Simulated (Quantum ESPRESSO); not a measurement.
Crystal: CuO.

```
CELL_PARAMETERS angstrom
0.00000 2.32725 2.32725
2.32725 0.00000 2.32725
2.32725 2.32725 0.00000
ATOMIC_POSITIONS crystal
Cu 0.00000 0.00000 0.00000
O 0.25000 0.25000 0.25000
```

Measurements of this composition are mostly on another form, of space group No. 15.

```yaml
Program: Quantum ESPRESSO 7.5
Task: single point
Functional: PBE
Potentials_or_basis: SSSP 1.3 efficiency PBE
Cutoff: 748 eV
Density_cutoff: 5987 eV
k_mesh: 10 × 10 × 10
Occupations: fermi-dirac, width 0.05 eV
Spin: no spin polarisation
```

On this cell: pressure -9.8 GPa; largest force zero by symmetry; band gap on the k mesh none (metal or under the smearing width).

The same run follows on a disturbed copy (atoms moved at random, drawn with an rms of 0.05 Å):

```
Cu O
1.0
     0.00000    2.32725    2.32725
     2.32725    0.00000    2.32725
     2.32725    2.32725    0.00000
Cu O
1 1
Direct
  0.00319 0.99960 0.00189
  0.24052 0.23968 0.27071
```

Task: What does the disturbed cell give?

Result: The energy (extrapolated to zero smearing) moves by +1.9 meV/atom; pressure -9.7 GPa; largest force 0.160 eV/Å; band gap on the k mesh none (metal or under the smearing width).

Forces in eV/Å, atoms in the order of the input:
```
Cu   0.068  0.060 -0.132
O   -0.068 -0.060  0.132
```

Stress tensor (GPa, compression positive):
```
-9.65  0.57 -0.35
 0.57 -9.65 -0.35
-0.35 -0.35 -9.67
```

Caveats: an odd number of electrons without spin polarisation forces a metal; a magnetic or distorted state may lie lower; the run has no spin polarisation; semilocal functionals often make such compounds metallic where correlation or magnetic order opens a gap, which also shifts bond lengths.

Run times: of two timed runs behind this (PBE single point; inputs of 2 atoms), the shorter needed 18 s of wall time and the longer 1.9 min, on one thread of Arm Neoverse V2. Launch command of the longer: `OMP_NUM_THREADS=1 pw.x -in pw.in > pw.out`. The hosts were shared with other jobs, which can slow a run.
